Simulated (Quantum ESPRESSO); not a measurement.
**KCl (Sylvite): from the cell to the phonon bands**

How does KCl (Sylvite) vibrate, and is this structure a minimum?

Method: DFT PBE, scalar-relativistic, plane waves, PseudoDojo norm-conserving pseudopotentials, in Quantum ESPRESSO 7.5.

### Step 1. Set-up

The structure is cubic, space group Fm-3m (No. 225). Conventional cell: a = 6.293 Å, b = 6.293 Å, c = 6.293 Å, α = 90.00°, β = 90.00°, γ = 90.00°. K has 6 Cl at 3.15 Å nearest. Cl has 6 K at 3.15 Å nearest. Farther neighbours and most contacts between anions are not listed.

Coordinates:

```cif
data_structure
_symmetry_space_group_name_H-M 'P 1'
_symmetry_Int_Tables_number 1
_cell_length_a 4.4498
_cell_length_b 4.4498
_cell_length_c 4.4498
_cell_angle_alpha 60.000
_cell_angle_beta 60.000
_cell_angle_gamma 60.000
_cell_volume 62.30
loop_
_atom_site_label
_atom_site_type_symbol
_atom_site_fract_x
_atom_site_fract_y
_atom_site_fract_z
_atom_site_occupancy
K1 K 0.00000 0.00000 0.00000 1
Cl2 Cl 0.50000 0.50000 0.50000 1
```

### Step 2. A first look

A cheap run with smearing and empty bands tells whether the crystal has a gap, which decides between fixed occupations and smearing later on.

File probe.in:

```
 &control
    calculation='scf',
    prefix='x',
    outdir='./tmp',
    pseudo_dir='./pseudo',
    tprnfor=.true.,
    tstress=.true.,
    verbosity='high',
 /
 &system
    ibrav=2,
    celldm(1)=11.89193312,
    nat=2,
    ntyp=2,
    ecutwfc=81.0,
    occupations='smearing',
    smearing='gaussian',
    degauss=0.01,
 /
 &electrons
    conv_thr=1.0d-07,
    mixing_beta=0.7,
    electron_maxstep=100,
 /
ATOMIC_SPECIES
 K      39.0983  K.upf
 Cl     35.4500  Cl.upf
ATOMIC_POSITIONS crystal
 K      0.000000000   0.000000000   0.000000000
 Cl     0.500000000   0.500000000   0.500000000
K_POINTS automatic
 6 6 6 0 0 0
```

On the command line:

```console
$ OMP_NUM_THREADS=1 mpirun -n 4 pw.x -nk 4 -in probe.in > probe.out
```

The program printed:

```text
[banners, grids, parts of the stress and lines that vanish by symmetry left out]
Program PWSCF v.7.5
     bravais-lattice index     =            2
     lattice parameter (alat)  =      11.8919  a.u.
[...]
kinetic-energy cutoff     =      81.0000  Ry
     charge density cutoff     =     324.0000  Ry
     scf convergence threshold =      1.0E-07
[...]
Exchange-correlation= PBE
                           (   1   4   3   4   0   0   0)
[...]
48 Sym. Ops., with inversion, found
[...]
(     0          1          0      )
                  (     0          0          1      )
[...]
(  0.0000000  1.0000000  0.0000000 )
                  (  0.0000000  0.0000000  1.0000000 )
[...]
(     1          0         -1      )
                  (     0          0         -1      )
[...]
(  0.0000000 -1.0000000  0.0000000 )
[...]
(     0          1         -1      )
                  (     0          1          0      )
[...]
( -1.0000000  0.0000000  0.0000000 )
                  (  0.0000000  1.0000000  0.0000000 )
[...]
number of k points=    16  Gaussian smearing, width (Ry)=  0.0100
[...]
End of self-consistent calculation
[...]
the Fermi energy is     3.2837 ev
!    total energy              =     -93.19688932 Ry
[...]
convergence has been achieved in   6 iterations
[...]
atom    1 type  1   force =     0.00000000    0.00000000    0.00000000
     atom    2 type  2   force =     0.00000000    0.00000000    0.00000000
[...]
Total force =     0.000000     Total SCF correction =     0.000000
[...]
total   stress  (Ry/bohr**3)                   (kbar)     P=        7.42
[...]
XML data file, charge density, pseudopotentials, collected wavefunctions

   JOB DONE.
```

Elapsed: 4.5 s, on 4 MPI ranks of INTEL XEON PLATINUM 8581C at 2.10GHz (Emerald Rapids), shared host.

This step gave:

```yaml
volume_per_atom: 31.15 Å³
pressure: 0.742 GPa
gap_on_the_k_mesh: 5.188 eV
```

A gap of 5.2 eV opens on this mesh, so the crystal is taken as an insulator; the start stands at 0.74 GPa.

### Step 3. Relaxation

The relaxation runs at a cutoff a fifth above that of the response, since stress converges more slowly with the basis than frequencies do. Forces and stress are brought to rest with tight thresholds.

File relax.in:

```
 &control
    calculation='vc-relax',
    prefix='x',
    outdir='./tmp',
    pseudo_dir='./pseudo',
    tprnfor=.true.,
    tstress=.true.,
    forc_conv_thr=2.0d-05,
    etot_conv_thr=1.0d-07,
    nstep=40,
 /
 &system
    ibrav=2,
    celldm(1)=11.89193312,
    nat=2,
    ntyp=2,
    ecutwfc=97,
    occupations='fixed',
    nbnd=10,
 /
 &electrons
    conv_thr=1.0d-11,
    mixing_beta=0.7,
    electron_maxstep=100,
 /
 &ions
 /
 &cell
    press_conv_thr=0.2,
 /
ATOMIC_SPECIES
 K      39.0983  K.upf
 Cl     35.4500  Cl.upf
ATOMIC_POSITIONS crystal
 K      0.000000000   0.000000000   0.000000000
 Cl     0.500000000   0.500000000   0.500000000
K_POINTS automatic
 6 6 6 0 0 0
```

On the command line:

```console
$ OMP_NUM_THREADS=1 mpirun -n 4 pw.x -nk 4 -in relax.in > relax.out
```

The program printed:

```text
[banners, grids, parts of the stress and lines that vanish by symmetry left out]
[banner, memory and clock lines left out]
Program PWSCF v.7.5

[...]
kinetic-energy cutoff     =      97.0000  Ry
     charge density cutoff     =     388.0000  Ry
     scf convergence threshold =      1.0E-11
[...]
energy convergence thresh.=      1.0E-07
     force convergence thresh. =      2.0E-05
     press convergence thresh. =      2.0E-01
     Exchange-correlation= PBE
                           (   1   4   3   4   0   0   0)
[...]
48 Sym. Ops., with inversion, found
[...]
number of k points=    16
[...]
End of self-consistent calculation
[...]
highest occupied, lowest unoccupied level (ev):     0.9045    6.0940
!    total energy              =     -93.19690076 Ry
[...]
convergence has been achieved in   9 iterations
[...]
atom    1 type  1   force =     0.00000000    0.00000000    0.00000000
     atom    2 type  2   force =     0.00000000    0.00000000   -0.00000000
     Total force =     0.000000     Total SCF correction =     0.000000
[...]
total   stress  (Ry/bohr**3)                   (kbar)     P=        7.42
[...]
number of bfgs steps    =   0
[...]
CELL_PARAMETERS (alat= 11.89193312)
[...]
ATOMIC_POSITIONS (crystal)
K                0.0000000000        0.0000000000        0.0000000000
Cl               0.5000000000        0.5000000000        0.5000000000
[...]
New effective cutoffs (rho, wfc):  386.50   96.74
[...]
End of self-consistent calculation
[...]
highest occupied, lowest unoccupied level (ev):     0.8791    6.0556
!    total energy              =     -93.19697711 Ry
[...]
convergence has been achieved in   5 iterations
[...]
atom    1 type  1   force =     0.00000000    0.00000000    0.00000000
     atom    2 type  2   force =    -0.00000000    0.00000000   -0.00000000
     Total force =     0.000000     Total SCF correction =     0.000000
[...]
total   stress  (Ry/bohr**3)                   (kbar)     P=        6.68
[...]
number of bfgs steps    =   1
[...]
WARNING: bfgs curvature condition failed, Theta= 0.887
[...]
CELL_PARAMETERS (alat= 11.89193312)
[...]
ATOMIC_POSITIONS (crystal)
K               -0.0000000000        0.0000000000       -0.0000000000
Cl               0.5000000000        0.5000000000        0.5000000000
[...]
New effective cutoffs (rho, wfc):  385.43   96.47
[...]
End of self-consistent calculation
[...]
highest occupied, lowest unoccupied level (ev):     0.8514    6.0136
!    total energy              =     -93.19705212 Ry
[...]
convergence has been achieved in   7 iterations
[...]
atom    1 type  1   force =     0.00000000    0.00000000    0.00000000
     atom    2 type  2   force =     0.00000000    0.00000000    0.00000000
     Total force =     0.000000     Total SCF correction =     0.000000
[...]
total   stress  (Ry/bohr**3)                   (kbar)     P=        5.88
[...]
number of bfgs steps    =   2
[...]
CELL_PARAMETERS (alat= 11.89193312)
[...]
ATOMIC_POSITIONS (crystal)
[...]
New effective cutoffs (rho, wfc):  383.84   96.07
[...]
End of self-consistent calculation
[...]
atom    1 type  1   force =    -0.00000000   -0.00000000    0.00000000
     atom    2 type  2   force =     0.00000000    0.00000000   -0.00000000
     Total force =     0.000000     Total SCF correction =     0.000000
[...]
total   stress  (Ry/bohr**3)                   (kbar)     P=        3.03
[...]
number of bfgs steps    =   4
[...]
CELL_PARAMETERS (alat= 11.89193312)
[...]
ATOMIC_POSITIONS (crystal)
[...]
New effective cutoffs (rho, wfc):  377.94   94.60
[...]
highest occupied, lowest unoccupied level (ev):     0.6595    5.7223
!    total energy              =     -93.19732648 Ry
[...]
convergence has been achieved in   8 iterations
[...]
atom    1 type  1   force =     0.00000000   -0.00000000    0.00000000
     atom    2 type  2   force =    -0.00000000    0.00000000   -0.00000000
     Total force =     0.000000     Total SCF correction =     0.000000
[...]
total   stress  (Ry/bohr**3)                   (kbar)     P=        0.64
[...]
number of bfgs steps    =   5
[...]
CELL_PARAMETERS (alat= 11.89193312)
[...]
ATOMIC_POSITIONS (crystal)
[...]
New effective cutoffs (rho, wfc):  376.99   94.36
[...]
highest occupied, lowest unoccupied level (ev):     0.6354    5.6858
!    total energy              =     -93.19733018 Ry
[...]
convergence has been achieved in   7 iterations
[...]
atom    1 type  1   force =    -0.00000000   -0.00000000    0.00000000
     atom    2 type  2   force =     0.00000000   -0.00000000    0.00000000
     Total force =     0.000000     Total SCF correction =     0.000000
[...]
total   stress  (Ry/bohr**3)                   (kbar)     P=        0.02
[...]
number of bfgs steps    =   6
[...]
CELL_PARAMETERS (alat= 11.89193312)
[...]
ATOMIC_POSITIONS (crystal)
[...]
New effective cutoffs (rho, wfc):  376.96   94.35
[...]
End of self-consistent calculation
[...]
highest occupied, lowest unoccupied level (ev):     0.6346    5.6845
!    total energy              =     -93.19733019 Ry
[...]
convergence has been achieved in   4 iterations
[...]
atom    1 type  1   force =     0.00000000    0.00000000    0.00000000
     atom    2 type  2   force =     0.00000000    0.00000000   -0.00000000
     Total force =     0.000000     Total SCF correction =     0.000000
[...]
total   stress  (Ry/bohr**3)                   (kbar)     P=        0.00
[...]
bfgs converged in   8 scf cycles and   7 bfgs steps
[...]
End of BFGS Geometry Optimization
     Final enthalpy           =     -93.1973301869 Ry
     File ./tmp/x.bfgs deleted, as requested
[...]
CELL_PARAMETERS (alat= 11.89193312)
[...]
ATOMIC_POSITIONS (crystal)
K                0.0000000000        0.0000000000       -0.0000000000
Cl               0.5000000000        0.5000000000        0.5000000000
[...]
Final scf calculation at the relaxed structure.
[...]
kinetic-energy cutoff     =      97.0000  Ry
     charge density cutoff     =     388.0000  Ry
     scf convergence threshold =      1.0E-13
[...]
press convergence thresh. =      2.0E-01
     Exchange-correlation= PBE
                           (   1   4   3   4   0   0   0)
[...]
48 Sym. Ops., with inversion, found
[...]
number of k points=    16
[...]
c_bands:  1 eigenvalues not converged
[...]
End of self-consistent calculation
[...]
highest occupied, lowest unoccupied level (ev):     0.6346    5.6845
!    total energy              =     -93.19733104 Ry
[...]
convergence has been achieved in  11 iterations
[...]
atom    1 type  1   force =     0.00000000    0.00000000    0.00000000
     atom    2 type  2   force =    -0.00000000   -0.00000000   -0.00000000
     Total force =     0.000000     Total SCF correction =     0.000000
[...]
total   stress  (Ry/bohr**3)                   (kbar)     P=        0.00
[...]
XML data file, charge density, pseudopotentials, collected wavefunctions
```

Run time: 35 s. Hardware: 4 MPI ranks; 2.3 min of CPU time.

Step by step:

```csv
step,energy less that of the first step (eV),largest force (eV/Å),pressure (GPa),volume (Å³)
1,0.0000,0.0000,0.74,62.30
2,-0.0010,0.0000,0.67,62.54
3,-0.0021,0.0000,0.59,62.80
4,-0.0034,0.0000,0.47,63.19
5,-0.0048,0.0000,0.30,63.78
6,-0.0058,0.0000,0.06,64.67
7,-0.0058,0.0000,0.00,64.92
8,-0.0058,0.0000,0.00,64.93
9,-0.0059,0.0000,0.00,64.93
```

```csv
"conventional cell, symmetrised",before,after,change
a (Å),6.293,6.380,+1.4 %
b (Å),6.293,6.380,+1.4 %
c (Å),6.293,6.380,+1.4 %
volume (Å³/atom),31.15,32.46,+4.2 %
```

Final coordinates:

```
K Cl
1.0
    -3.19006    0.00000    3.19006
     0.00000    3.19006    3.19006
    -3.19006    3.19006    0.00000
K Cl
1 1
Direct
  0.00000 0.00000 0.00000
  0.50000 0.50000 0.50000
```

The last row of the table of steps is pw.x's closing run on a basis chosen anew for the final cell, so its energy can jump.

Read from the output:

```yaml
volume_per_atom: 32.46 Å³
pressure: 0 GPa
gap_on_the_k_mesh: 5.050 eV
```

The volume changes by +4.2 % from the cell with which this run began.

### Step 4. Self-consistent run for the response

The response is built on this ground state, so it is converged far tighter than an energy would need. With a gap, occupations are fixed, which also allows the response to an electric field.

File scf.in:

```
 &control
    calculation='scf',
    prefix='x',
    outdir='./tmp',
    pseudo_dir='./pseudo',
    tprnfor=.true.,
    tstress=.true.,
 /
 &system
    ibrav=2,
    celldm(1)=12.05668991,
    nat=2,
    ntyp=2,
    ecutwfc=81.0,
    occupations='fixed',
    nbnd=10,
 /
 &electrons
    conv_thr=1.0d-12,
    mixing_beta=0.7,
    electron_maxstep=100,
 /
ATOMIC_SPECIES
 K      39.0983  K.upf
 Cl     35.4500  Cl.upf
ATOMIC_POSITIONS crystal
 K      0.000000000   0.000000000   0.000000000
 Cl     0.500000000   0.500000000   0.500000000
K_POINTS automatic
 8 8 8 0 0 0
```

On the command line:

```console
$ OMP_NUM_THREADS=1 mpirun -n 4 pw.x -nk 4 -in scf.in > scf.out
```

The program printed:

```text
[banners, grids, parts of the stress and lines that vanish by symmetry left out]
[banner, memory and clock lines left out]
Program PWSCF v.7.5

[...]
kinetic-energy cutoff     =      81.0000  Ry
     charge density cutoff     =     324.0000  Ry
     scf convergence threshold =      1.0E-12
[...]
Exchange-correlation= PBE
                           (   1   4   3   4   0   0   0)
[...]
48 Sym. Ops., with inversion, found
[...]
number of k points=    29
[...]
End of self-consistent calculation
[...]
highest occupied, lowest unoccupied level (ev):     0.6346    5.6846
!    total energy              =     -93.19731981 Ry
[...]
convergence has been achieved in  10 iterations
[...]
atom    1 type  1   force =     0.00000000    0.00000000   -0.00000000
     atom    2 type  2   force =     0.00000000    0.00000000   -0.00000000
     Total force =     0.000000     Total SCF correction =     0.000000
[...]
total   stress  (Ry/bohr**3)                   (kbar)     P=       -0.01
[...]
XML data file, charge density, pseudopotentials, collected wavefunctions
```

Wall time 8.3 s (4 MPI ranks).

Read from the output:

| Property | Result |
| --- | --- |
| pressure | -0.001 GPa |
| gap on the k-mesh | 5.05 eV |

The cell stands at -0.001 GPa, close enough for phonons.

(Continued in part 2 of 5.)

[Host names and launcher messages were left out of these logs when they were recorded.]

[Logs are printed without paths, hosts, clocks, repeated set-up lines and the standing remarks that a program may print on its own settings, such as how far it seeks lower states.]

[Hosts, paths, dates, database ids (printed as entryN), source tags and the programs' standing remarks are cut or masked in the printed files.]
